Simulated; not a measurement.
Harmonic frequencies (cm⁻¹) at PBE0-D4/def2-TZVP from the program: 102, 141, 184, 210, 230, 319, 545, 631, 697, 707, 739, 906, 921, 928, 932, 957, 966, 994, 1082, 1158, 1300, 1662, 2189, 2199, 2216, 2221, 2225, 2246, 3475, 3565.

Each molecule was computed in one conformer, which needn't be the lowest.

Problem. Which molecule is it?
A. `O=C1CCCO1`
B. `CNNC`
C. `NN([SiH3])[SiH3]`
D. `N[SiH](N)[SiH3]`

Solution. C.

Wall times of runs on species here: PBE0-D4/def2-TZVP vibrational analysis (4 runs), 50 s to 5.1 min each. They ran on 4 threads of various Arm Neoverse and Intel Xeon processors (where recorded). Some shared hosts; development build.
